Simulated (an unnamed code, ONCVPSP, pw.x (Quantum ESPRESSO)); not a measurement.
tantalum (Ta): does the ONCV potential hold in the solid?

tantalum (Ta), optimised norm-conserving Vanderbilt (ONCV), made with ONCVPSP 4.0.1.1 (patched build) (PBEsol, scalar-relativistic). Core [Kr] 4d10 4f14, reference 5s2 5p6 5d3 6s2. Waves: 5s+6s: rc 1.95 bohr, ncon 4, nbas 7, qcut 6.2 1/bohr, 2 projectors; 5p: rc 1.70 bohr, ncon 4, nbas 8, qcut 6.8 1/bohr, 2 projectors, debl 0.7 Ha; 5d: rc 2.80 bohr, ncon 3, nbas 6, qcut 5.2 1/bohr, 1 projector. Local part: polynomial inside 1.15 bohr (lpopt 1, dvloc0 3 Ha). Core correction: Teter function, fcfact 3.5, rcfact 1.25.

In the p channel the program set the typed energies aside and used -1.449, 0.250 Ha.

Atomic tests: cutoffs needed: 16 Ha and 21 Ha (the cutoffs (Ha) at which the residual kinetic energy of the hardest occupied pseudo-wave falls to 1 and 0.1 mHa per electron); ghost test: no bound ghost flagged; GHOST(+) flagged for s at 159.7 eV; largest excitation error: -19 meV (all-electron minus pseudo) for 5s2 5p6 5d2 6s0, out of 4 test configurations.

Crystal test: fcc Ta in pw.x 7.5, no spin, 14³ k-points, Fermi–Dirac smearing 0.01 Ry, cutoffs 50/200 Ry. The reference is all-electron LAPW (unnamed code) with the same functional, mesh and smearing; V0 and B0 come from Birch–Murnaghan fits to the pressures at five volumes. Errors are pseudo minus all-electron; Δ is the rms difference of the E(V) curves that follow from these fits, minima aligned, over ±6 % about the mean V0. Mesh and smearing are coarse, so the numbers serve the comparison and aren't converged zero-temperature values; the lattice is a test structure that the element need not adopt.

All-electron: a0 = 4.177 Å (V0 = 18.22 Å³/atom), B0 = 198.7 GPa.

How far does the potential miss the all-electron equation of state?

mean pressure error (GPa): -1.56; a0 (Å): 4.166; a0 error (%): -0.27; B0 error (%): -1.7; Δ (meV/atom): 6.4.

```csv
V (Å³/atom),P all-electron (GPa),P pseudo (GPa)
17.367,10.42,8.38
17.824,4.57,2.81
18.281,-0.64,-2.16
18.738,-5.27,-6.60
19.195,-9.40,-10.56
```

At the middle volume, how do free energy and pressure move when the wave cutoff is lowered (ecutrho kept at four times it)?

```tsv
cutoff (Ry)	shift of F (meV/atom)	shift of P (GPa)
22	+631.4	-7.84
30	+257.0	-6.92
40	+26.8	-1.91
```

Input at the middle volume:

```
&control
  calculation='scf', prefix='x', pseudo_dir='./', outdir='./tmp', tstress=.true., disk_io='none'
/
&system
  ibrav=0, nat=1, ntyp=1, ecutwfc=50, ecutrho=200, nbnd=14,
  occupations='smearing', smearing='fd', degauss=0.01
/
&electrons
  conv_thr=1e-09, mixing_beta=0.4, electron_maxstep=70
/
ATOMIC_SPECIES
Ta 1.0 Ta.UPF
CELL_PARAMETERS angstrom
  0.00000000 2.09085212 2.09085212
  2.09085212 0.00000000 2.09085212
  2.09085212 2.09085212 0.00000000
ATOMIC_POSITIONS crystal
Ta 0.0000 0.0000 0.0000
K_POINTS automatic
14 14 14 0 0 0
```

```bash
pw.x < Ta.scf.in > Ta.scf.out
```

Lines of the output:

```
Message from routine setup:
     using ibrav=0 with symmetry is DISCOURAGED, use correct ibrav instead
     lattice parameter (alat)  =       5.5878  a.u.
     unit-cell volume          =     123.3663 (a.u.)^3
     number of electrons       =        13.00
     number of Kohn-Sham states=           14
     kinetic-energy cutoff     =      50.0000  Ry
     charge density cutoff     =     200.0000  Ry
     scf convergence threshold =      1.0E-09
     Exchange-correlation= PBESOL
     number of k points=   104  Fermi-Dirac smearing, width (Ry)=  0.0100
     iteration #  1     ecut=    50.00 Ry     beta= 0.40
     total energy              =    -123.31178722 Ry
     estimated scf accuracy    <       0.02657034 Ry
     iteration #  2     ecut=    50.00 Ry     beta= 0.40
     total energy              =    -123.31114949 Ry
     estimated scf accuracy    <       0.00505051 Ry
     iteration #  3     ecut=    50.00 Ry     beta= 0.40
     total energy              =    -123.31169999 Ry
     estimated scf accuracy    <       0.00019475 Ry
     iteration #  4     ecut=    50.00 Ry     beta= 0.40
     total energy              =    -123.31171221 Ry
     estimated scf accuracy    <       0.00000139 Ry
     iteration #  5     ecut=    50.00 Ry     beta= 0.40
     total energy              =    -123.31171280 Ry
     estimated scf accuracy    <       0.00000025 Ry
     iteration #  6     ecut=    50.00 Ry     beta= 0.40
     the Fermi energy is    18.3689 ev
!    total energy              =    -123.31171284 Ry
     estimated scf accuracy    <          7.9E-10 Ry
     smearing contrib. (-TS)   =      -0.00553029 Ry
     The total energy is F=E-TS. E is the sum of the following terms:
     one-electron contribution =     -18.69748898 Ry
     hartree contribution      =      14.84007012 Ry
     xc contribution           =     -21.39578302 Ry
     ewald contribution        =     -98.05298065 Ry
     convergence has been achieved in   6 iterations
          total   stress  (Ry/bohr**3)                   (kbar)     P=      -21.60
     Message from routine punch:
     Nothing written, as per user request (disk_io='none')
```

The run at the middle volume (104 k-points, 6 iterations) took about 15 s on one core of a shared host (Neoverse-N1, 64 threads, 124 GiB, load 52).
